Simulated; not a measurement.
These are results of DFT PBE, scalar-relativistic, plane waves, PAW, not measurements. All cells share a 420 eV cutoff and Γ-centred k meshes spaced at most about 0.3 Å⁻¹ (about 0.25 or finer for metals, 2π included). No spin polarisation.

These are static total energies at zero pressure.

Compare these two cells of Tl2F, each relaxed at this level.

1. Space group P4/mmm (No. 123), tetragonal, a = 4.763 Å, c = 3.424 Å. Tl is surrounded by 4 F at 2.93 Å and 6 Tl at 3.37–3.42 Å; around F lie 8 Tl at 2.93 Å and 2 F at 3.42 Å (long against the sum of covalent radii).

2. Space group P6_3/mmc (No. 194), hexagonal, a = 3.561 Å, c = 13.653 Å. Tl is surrounded by 3 F at 2.78 Å and 10 Tl at 3.56–3.75 Å; F has 6 Tl at 2.78 Å.

Question: Which is lower in energy, and by how much?

Answer: They are level within the accuracy (3 meV/atom apart, with cell 1 the lower in these runs). Cell 1 has space group P4/mmm (No. 123), 25.9 Å³/atom and no gap on its mesh; cell 2 has the anti-2H molybdenite type, space group P6_3/mmc (No. 194), 25.0 Å³/atom and no gap. Counting F atoms around Tl (those within 1.25 times the shortest such distance or 1.15 times the sum of covalent radii, 1.27 where that leaves under three; the shortest distance is added where it exceeds 1.18 times the sum of covalent radii), cell 1 has Tl 4 from 2.9 Å and cell 2 has Tl 3 from 2.8 Å. Both come from invented guesses.

For metals, differences of a few meV/atom aren't resolved. No dispersion correction is applied, so the spacing and binding between layers, chains or molecules are poorly described (P6_3/mmc), and this can change margins and order among such cells. These runs have no spin–orbit coupling, which can matter for Tl. In P4/mmm an odd number of electrons in the primitive cell allows no gap without spin; a larger cell or a magnetic state could open one. Cells relaxed within their symmetry can be saddle points.
